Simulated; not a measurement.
SrBrI (Janus 2H monolayer) at its r2SCAN geometry, run at 2 levels of theory. These are computed values for a spin-unpolarised cell that may be hypothetical; none is a measurement.

The r2SCANh input:
```yaml
crystal:
  lattice:
    - [4.4727420394, 0.0, 0.0]
    - [-2.2363710197, 3.8735082307, 0.0]
    - [0.0, 0.0, 31.9667193616]
  atoms:
    - { symbol: Sr, position: [0.3333333333, 0.6666666667, 0.2850341877] }
    - { symbol: Br, position: [0.6666666667, 0.3333333333, 0.3391779378] }
    - { symbol: I, position: [0.6666666667, 0.3333333333, 0.2204163048] }
  periodic: [true, true, false]
kpoints:
  mp_grid: { grid: [6, 6, 1] }
  band_path:
    path:
      - [0.0, 0.0, 0.0]
      - [0.5, 0.0, 0.0]
      - [0.3333333333, 0.3333333333, 0.0]
      - [0.0, 0.5, 0.0]
    npoints: 1
hamiltonian:
  xc: r2scanh
scf:
  occupations: { method: fixed }
  n_extra_bands: 4
output:
  forces: true
  stress: true
  eigenvalues: true
```

Main results, then, where recorded, the levels near the gap in eV from the Fermi energy (columns number the bands from 0), one row a point of the path (Γ, M, K, M):
```
Crystal: 3 atoms, lattice volume = 553.830 Å³
Symmetry: 6 space group operations
Space group: P3m1 (ITA 156)
```
```
Basis set: ecut = 500 eV, 14055 PW (Γ)
k-points: 7 of 36 (time reversal used)
SCF 1 stopped early in 3 iterations: F = -13882.097298 eV  dr2 = 1.01e-3
Exchange kernel: α = 0.1000, full range, Wigner–Seitz truncation, v(0) = 25155.8611 eV·Å³, q-mesh 6×6×1
SCF 2 converged in 6 iterations: F = -13881.891417 eV  dr2 = 8.67e-8
hybrid outer 1: dexx = +2.480e-4 eV, tail = 6.39e-7 eV
SCF 3 converged in 4 iterations: F = -13881.891437 eV  dr2 = 3.42e-10
hybrid outer 2: dexx = +9.300e-9 eV, tail = 7.53e-10 eV, Δε = 7.16e-4 eV, ΔF = 6.68e-3 eV/Å
SCF 4 converged in 2 iterations: F = -13881.891437 eV  dr2 = 6.60e-12
hybrid outer 3: dexx = +4.707e-12 eV, tail = 1.79e-11 eV, Δε = 3.39e-5 eV, ΔF = 4.45e-5 eV/Å
Free energy (F): -13881.891437 eV
Fermi energy:    -7.573649 eV
--- Forces (eV/Å), atoms counted from 1 ---
  atom   1  Sr      0.00000      0.00000    -0.00378
  atom   2  Br      0.00000      0.00000    -0.01869
  atom   3  I       0.00000      0.00000      0.02249
--- 2D stress c σ (N/m, compression-positive) ---
       -0.029389       0.000000       0.000000
        0.000000      -0.029389       0.000000
        0.000000       0.000000       0.000000
  P = ½ c Tr σ = -0.0294 N/m
```
```tsv
band_13	band_14	band_15	band_16	band_17	band_18	band_19
-1.447	-0.450	0.000	0.000	4.977	6.167	6.647
-1.585	-1.567	-0.370	-0.335	4.659	6.967	7.528
-1.858	-1.273	-1.038	-0.338	5.147	6.855	7.811
-1.585	-1.567	-0.370	-0.335	4.659	6.967	7.528
```

The r2SCANh gap is indirect, 4.66 eV (Γ to M), below the direct gap of 4.98 eV at Γ.

Problem. In the first input these blocks are replaced (the band path and keys that only write files left aside):
```yaml
hamiltonian:
  xc: r2scan0
```
What comes out?

Solution.
```
Basis set: ecut = 500 eV, 14055 PW (Γ)
k-points: 7 of 36 (time reversal used)
SCF 1 stopped early in 3 iterations: F = -13882.095776 eV  dr2 = 1.11e-3
Exchange kernel: α = 0.2500, full range, Wigner–Seitz truncation, v(0) = 25155.8611 eV·Å³, q-mesh 6×6×1
SCF 2 stopped early in 7 iterations: F = -13881.605713 eV  dr2 = 1.58e-7
hybrid outer 1: dexx = +3.400e-3 eV, tail = 1.65e-5 eV
SCF 3 converged in 5 iterations: F = -13881.605989 eV  dr2 = 6.54e-10
hybrid outer 2: dexx = +3.190e-7 eV, tail = 8.16e-9 eV, Δε = 2.66e-3 eV, ΔF = 3.63e-3 eV/Å
SCF 4 converged in 2 iterations: F = -13881.605989 eV  dr2 = 6.50e-11
hybrid outer 3: dexx = +1.295e-10 eV, tail = 1.47e-10 eV, Δε = 4.35e-5 eV, ΔF = 1.54e-4 eV/Å
Free energy (F): -13881.605989 eV
Fermi energy:    -8.147120 eV
--- Forces (eV/Å), atoms counted from 1 ---
  atom   1  Sr      0.00000      0.00000    -0.00809
  atom   2  Br      0.00000      0.00000    -0.04893
  atom   3  I       0.00000      0.00000      0.05709
--- 2D stress c σ (N/m, compression-positive) ---
       -0.077510       0.000000       0.000000
        0.000000      -0.077510       0.000000
        0.000000       0.000000       0.000000
  P = ½ c Tr σ = -0.0775 N/m
```
```tsv
band_13	band_14	band_15	band_16	band_17	band_18	band_19
-1.562	-0.501	0.000	0.000	5.800	7.143	7.662
-1.712	-1.668	-0.395	-0.375	5.553	7.907	8.420
-2.011	-1.350	-1.110	-0.377	6.068	7.853	8.822
-1.712	-1.668	-0.395	-0.375	5.553	7.907	8.420
```
r2SCAN0 gives an indirect gap of 5.55 eV, from Γ to M; the least direct gap is 5.80 eV at Γ. The mean stress, -0.1 N/m, is small, and the program warns that its thresholds are loose for a hybrid's stress.

Totals of different functionals can't be compared.

No spin-orbit coupling is included; it can move band edges with weight on the heavy atoms by tenths of an eV.

The meshes of the hybrids are coarse, so their gaps aren't converged to the digits shown.

Cost: 5 timed runs behind this (inputs of 3 atoms) took 6.2 s to 5.2 min of wall time each (median 44 s), on 4 threads of Arm Neoverse V2. Of these: r2SCAN relaxation, 44 s; r2SCANh single point, 5 min; r2SCAN0 single point, 5.2 min. Launch command: `dft run input.yaml --threads 4 --pin off --max-ram 5529MiB --backend cpu --events-out ev --progress --plain --runs-dir out`. The times give a sense of scale, and aren't a controlled comparison. The hosts were shared, and the program was a development build.
